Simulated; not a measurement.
An added O started as a split pair with an O atom in corundum Al2O3, 121 atoms, charge 0

All numbers come from an electronic-structure code (PAW, plane waves, no spin–orbit coupling) at the single k point (¼, ¼, ¼) without its symmetry partners. The atoms were relaxed with PBEsol in a fixed cell; other functionals are single points on those atoms unless said otherwise. The valence top and gap of the host come from its small cell on a dense mesh, with the band extrema sought between the mesh points, lined up by the mean potential, PBEsol gap 6.03 eV, HSE06 gap 7.99 eV, r²SCAN gap 7.03 eV.

Cell: a = 9.548 Å, b = 9.548 Å, c = 13.014 Å, α = 90.00°, β = 90.00°, γ = 120.00°.

Nearest atoms after relaxation, from the placed atom (for vacancies from the middle of the vacant sites): O at 1.43 Å, Al at 1.85 Å, Al at 1.85 Å, Al at 1.96 Å, O at 2.13 Å, O at 2.44 Å, O at 2.44 Å, O at 2.48 Å.

Chemical potentials μ are those of reference phases of the elements at zero temperature by the same functional (the usual solids, diamond for C, grey Sn, and the molecules H2, N2, O2, F2, Cl2, Br2 and S8).

| functional | E(defect) − E(host) − Σ nμ + q·E_VBM (eV) | monopole (eV) | alignment (eV) | formation energy at E_F = VBM (eV) | moment (μB) | wall time, shared host |
| --- | --- | --- | --- | --- | --- | --- |
| PBEsol | 3.80 | 0.00 | 0.00 | 3.80 | 0 (no spin) | 12 s on NVIDIA GB300 (relaxation) |

Question: Estimate the formation energy and moment that HSE06 gives on these atoms.

Answer: 4.13 eV at E_F = VBM, moment 0 (no spin). r²SCAN gives 4.08 eV.

HSE06 one-electron levels near the gap (the ten most localised at most), from the host's valence top:

| level (eV) | spin | filling | atoms sharing it | element of the atom with most weight |
| --- | --- | --- | --- | --- |
| -0.24 | both | 2.00 | 58.5 | spread |
| -0.23 | both | 2.00 | 59.4 | spread |
| -0.20 | both | 2.00 | 63.2 | spread |
| -0.18 | both | 2.00 | 60.8 | spread |
| -0.14 | both | 2.00 | 65.0 | spread |
| -0.12 | both | 2.00 | 65.4 | spread |
| -0.09 | both | 2.00 | 21.4 | O |
| -0.05 | both | 2.00 | 70.6 | spread |
| 0.25 | both | 2.00 | 7.7 | O |
| 0.57 | both | 2.00 | 4.9 | O |

r²SCAN one-electron levels near the gap (the ten most localised at most), from the host's valence top:

| level (eV) | spin | filling | atoms sharing it | element of the atom with most weight |
| --- | --- | --- | --- | --- |
| -0.28 | both | 2.00 | 62.7 | spread |
| -0.21 | both | 2.00 | 58.6 | spread |
| -0.20 | both | 2.00 | 59.6 | spread |
| -0.17 | both | 2.00 | 58.9 | spread |
| -0.16 | both | 2.00 | 61.8 | spread |
| -0.10 | both | 2.00 | 59.5 | spread |
| -0.05 | both | 2.00 | 16.9 | O |
| 0.35 | both | 2.00 | 7.1 | O |
| 0.73 | both | 2.00 | 4.2 | O |
| 6.99 | both | 0.00 | 2.9 | O |

All elements are taken at their own reference at once; growth conditions shift these energies, within the limits that competing phases set.

One k point and a cell of this size can leave errors of several tenths of an eV in such numbers.
